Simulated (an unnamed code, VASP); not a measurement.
# Rb in VASP and in the unnamed code

Contents of INCAR:

```
ALGO = Normal
EDIFF = 1E-6
EDIFFG = -0.04
ENCUT = 600
GGA = PE
IBRION = 2
ISIF = 3
ISMEAR = 0
LASPH = True
LCHARG = False
LREAL = False
LWAVE = False
NELM = 100
NSW = 90
PREC = Accurate
SIGMA = 0.1
```

Contents of KPOINTS:

```
k-points
0
Gamma
  4 4 4
```

File POSCAR:

```
Rb
1.0
    0.0000000000      5.4665521216      5.4694894099
    3.8614693114      0.0000000000      5.4694894099
    3.8614693114      5.4665521216      0.0000000000
Rb
2
Direct
    0.5000000000      0.5000000000      0.5000000000
    0.7500000000      0.7500000000      0.7500000000
```

Input for the unnamed code:

```yaml
crystal:
  lattice:
    - [0.0, 5.4665521216, 5.4694894099]
    - [3.8614693114, 0.0, 5.4694894099]
    - [3.8614693114, 5.4665521216, 0.0]
  atoms:
    - { symbol: Rb, position: [0.5, 0.5, 0.5] }
    - { symbol: Rb, position: [0.75, 0.75, 0.75] }
basis:
  ecutwfc: 420
kpoints:
  mp_grid: { grid: [4, 4, 4] }
hamiltonian:
  xc: pbe
scf:
  occupations: { method: gaussian, width: 0.1 }
  lower_state_search: "off"
output:
  forces: true
  stress: true
  eigenvalues: true
relax:
  adjacent_minimum: "off"
  f_tol: 0.04
  max_steps: 70
  cell: { stress_tol: 0.4 }
```

Alike in both runs: task relaxation of cell and atoms; functional PBE; k mesh 4 × 4 × 4; occupations gaussian, width 0.1 eV; no spin polarisation.

|  | VASP | unnamed code |
| --- | --- | --- |
| version | VASP 6.6.1 | unnamed code |
| potentials or method | VASP PAW PBE potentials, release 64 (Rb_sv) | scalar-relativistic, plane waves, PAW |
| plane-wave cutoff (eV) | 600 | 420 |
| valence electrons in the cell | 18 | 18 |

```csv
,VASP,unnamed code,unnamed code less VASP
"gap on the k mesh at the Fermi level, each at its own relaxed structure (eV)",none,none,-
relaxed volume (Å³/atom),93.61,115.45,+21.844
relaxed cell length with the largest relative difference (Å),8.721,7.733,-0.9877
energy change over the relaxation (meV/atom),-159,0,+159.1
```

A gap of «none» marks a metal or a gap that the smearing closes. One of these differences is far larger than is usual between the two programs; its cause wasn't traced.

Caveats: the volume moved by over 15 % (VASP).
